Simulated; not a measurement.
# Where the states of K₃Sb lie

Space group Fm-3m (No. 225). a = 8.551 Å, b = 8.551 Å, c = 8.551 Å, α = 90.00°, β = 90.00°, γ = 90.00°
```json
{"atom": "Sb", "site": "4a", "symmetry": "m-3m", "x": "0.0000", "y": "0.0000", "z": "0.0000"}
{"atom": "K", "site": "4b", "symmetry": "m-3m", "x": "0.5000", "y": "0.0000", "z": "0.0000"}
{"atom": "K", "site": "8c", "symmetry": "-43m", "x": "0.2500", "y": "0.7500", "z": "0.7500"}
```

The runs use the primitive cell with vectors (0.000, 4.275, 4.275), (4.275, 0.000, 4.275), (4.275, 4.275, 0.000) Å, to which the k mesh refers.

The structure comes from a relaxation in the same program, started in the D03 type, and has space group Fm-3m. Whether it is a known phase or the ground state wasn't checked.

Spin–orbit coupling is left out, though it moves levels of the heavy atoms by tenths of an eV or more.

The calculation used DFT, PBE, all-electron LAPW, scalar-relativistic.

Settings: a Γ-centred 7×7×7 k mesh, Fermi–Dirac smearing of 0.08 eV, basis error target 1 meV/atom, no spin polarisation.

States per eV and cell, averaged over 0.6 eV, from -7.7 to 2.9 eV, with energies (bin centres) from the valence-band top; empty bins are left out. The partial columns, the largest 5 alone, are projections on Löwdin-orthogonalised atomic shells (those that the program's projection atoms carry: the occupied ones and, for some elements, an empty d or f shell; other empty shells have no column), summed over atoms of an element. Weights on diffuse s and p shells depend on that basis and aren't pure angular character.

| E (eV) | total | Sb 5p | K 4s | Sb 5s | K 3p | K 3s |
| --- | --- | --- | --- | --- | --- | --- |
| -7.5 | 0.07 | 0.00 | 0.02 | 0.05 | 0.00 | 0.00 |
| -6.9 | 3.26 | 0.00 | 0.32 | 2.90 | 0.02 | 0.01 |
| -1.5 | 0.03 | 0.02 | 0.01 | 0.00 | 0.00 | 0.00 |
| -0.9 | 3.42 | 2.05 | 1.18 | 0.07 | 0.03 | 0.04 |
| -0.3 | 6.55 | 5.73 | 0.44 | 0.01 | 0.05 | 0.00 |
| 0.9 | 0.02 | 0.00 | 0.01 | 0.01 | 0.00 | 0.00 |
| 1.5 | 0.43 | 0.07 | 0.28 | 0.03 | 0.00 | 0.01 |
| 2.1 | 2.65 | 0.36 | 1.81 | 0.10 | 0.02 | 0.02 |
| 2.7 | 2.99 | 0.23 | 1.71 | 0.05 | 0.01 | 0.02 |

(1) Which of the resolved shells contributes most in the top eV of the valence band?

Results:

(1) Sb 5p, with 83 % of all states there; K 4s follows with 11 %.

Run time: the run behind this (4 atoms in its input) took 25 s on one thread (processor not recorded). The program was a development build.
